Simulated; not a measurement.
input.yaml

```yaml
crystal:
  lattice:
    - [2.3107965904, -3.8729245499, 0.0]
    - [2.3107965904, 3.8729245499, 0.0]
    - [0.0, 0.0, 4.5463106024]
  atoms:
    - { symbol: Ga, position: [0.8442122853, 0.1557877147, 0.0839450138] }
    - { symbol: Ga, position: [0.6557877147, 0.3442122853, 0.5839450138] }
    - { symbol: Ga, position: [0.1557877147, 0.8442122853, 0.9160549862] }
    - { symbol: Ga, position: [0.3442122853, 0.6557877147, 0.4160549862] }
hamiltonian:
  xc: pbe
  pseudopotentials:
    kind: paw
    paw:
      Ga: "pseudopotentials/Ga.paw"
basis:
  ecutwfc: 420
  fft_grid_basis: typed
kpoints:
  mp_grid: { grid: [11, 11, 9], shift: [0, 0, 0] }
magnetization:
  spin_polarized: false
scf:
  occupations: { method: fermi_dirac, width: 0.1 }
output:
  stress: true
```

Output

```
Engine: dft, x86_64-unknown-linux-gnu
Pseudopotentials: kind: paw
Pseudopotential: Ga, paw, valence charge 13, recommended cutoff 420 eV (normal) 
Functional definition: PBE
  parameter kappa = 0.804
  parameter beta = 0.06672455060314922
  exchange = pbe_x(kappa = kappa, mu = beta*pi^2/3)
  correlation = pbe_c(beta = beta)
Crystal: 4 atoms, lattice volume = 81.375 Å³
Basis set: ecut = 420 eV, 1589 PW (Γ)
Bands: 30, of which v1, the nominal top of the filled ones, is band 26 counted from 1 (25 counted from 0)
Symmetry: 8 space group operations
Space group: Cmce (ITA 64), of the structure as read, at distance tolerance 4.3e-5 Å
k-points: 180 of 1089
Non-local potential: Ga, projectors of the file, l = 0: 2, l = 1: 2, l = 2: 3, l = 3: 1
PAW form: soft (Blöchl's): semilocal exchange-correlation on the pseudo side does not see the compensation charge
PAW one-centre angular grid: Ga, 590 points (default); XC on 64 Gauss nodes
Initial density: superposition of atomic densities (neutral atoms: chi_scale 0, normalization atom), corrected by the library's trained network
Initial wavefunctions: pseudopotential atomic-orbital guess
Functional: x = pbe(κ = 0.804, μ = 0.2195149727645171), c = pbe(β = 0.06672455060314922)
SCF iter   1: F=—  HF=-15132.097557 eV  |F-HF|=—  |Δ(HF+E_count)|=         —  Δρ=1.20e-3  dr2=1.25e-3  ethr=1.77e-3  ⟨swp⟩=5.6  Hψ=20053  notcnv=0
SCF iter   2: F=—  HF=-15132.095881 eV  |F-HF|=—  |Δ(HF+E_count)|=   1.68e-3  Δρ=7.84e-4  dr2=5.44e-4  ethr=2.41e-6  ⟨swp⟩=2.0  Hψ=10675  notcnv=0
SCF iter   3: F=—  HF=-15132.095873 eV  |F-HF|=—  |Δ(HF+E_count)|=   8.73e-6  Δρ=4.31e-4  dr2=2.04e-4  ethr=1.05e-6  ⟨swp⟩=2.0  Hψ=9224  notcnv=0
SCF iter   4: F=—  HF=-15132.095894 eV  |F-HF|=—  |Δ(HF+E_count)|=   2.08e-5  Δρ=1.72e-4  dr2=1.68e-5  ethr=3.92e-7  ⟨swp⟩=2.0  Hψ=6498  notcnv=0
SCF iter   5: F=—  HF=-15132.095884 eV  |F-HF|=—  |Δ(HF+E_count)|=   9.94e-6  Δρ=4.74e-5  dr2=2.18e-6  ethr=3.22e-8  ⟨swp⟩=2.0  Hψ=10081  notcnv=0
SCF iter   6: F=—  HF=-15132.095884 eV  |F-HF|=—  |Δ(HF+E_count)|=   6.94e-7  Δρ=1.15e-5  dr2=1.35e-7  ethr=4.19e-9  ⟨swp⟩=2.0  Hψ=6498  notcnv=0
SCF iter   7: F=-15132.095884 eV  HF=-15132.095884 eV  |F-HF|=1.26e-8  |Δ(HF+E_count)|=   5.52e-8  Δρ=5.72e-6  dr2=2.90e-8  ethr=1.92e-10  ⟨swp⟩=4.0  Hψ=19333  notcnv=0
SCF 1 converged in 7 iterations: F = -15132.095884 eV  dr2 = 2.90e-8
SCF converged after 7 iterations
Free energy (F): -15132.095884 eV
Harris-Foulkes:  -15132.095884 eV  (|F-HF|=1.26e-8)
Internal energy: -15132.064429 eV  (E = F + TS)
E sigma→0 (E₀):  -15132.080157 eV
Entropy (-TS):   -0.031455 eV (-7.864 meV/atom)
Fermi energy:    8.545944 eV
--- Per-component energies (eV) ---
  E_band       = -201.362394
  E_kinetic    = 459.782971
  E_local      = -7695.298016  (includes V_loc(G=0)·N_el)
  E_nonlocal   = 1690.501622
  E_hartree    = 3601.934962
  E_xc         = -276.742070
  E_vxc        = -231.916346  (∫ρ·V_xc dr)
  E_paw        = -7945.503926  (= ΣΔE_a)
  E_vpaw       = -1628.317334  (= ΣTr[D̂ρ^β])
  E_aug_tail   = -0.000471  (compensation charges beyond the density's cutoff)
  E_ewald      = -4966.739500
  E_smearing   = -0.031455  (= −TS)
  E_closure    = -0.000000  (closes the sum)
  Σ components = -15132.095884   (vs F -15132.095884, Δ=0.00e0)
--- Stress (GPa, compression-positive) ---
       -0.276678       0.000000      -0.000000
        0.000000      -0.065526       0.000000
       -0.000000       0.000000       0.169636
  P = ⅓ Tr σ = -0.0575 GPa (-0.575 kbar)
```

Cost: the PBE equation of state behind this (4 atoms in its input) took 24 s on one thread (processor not recorded). The program was a development build.
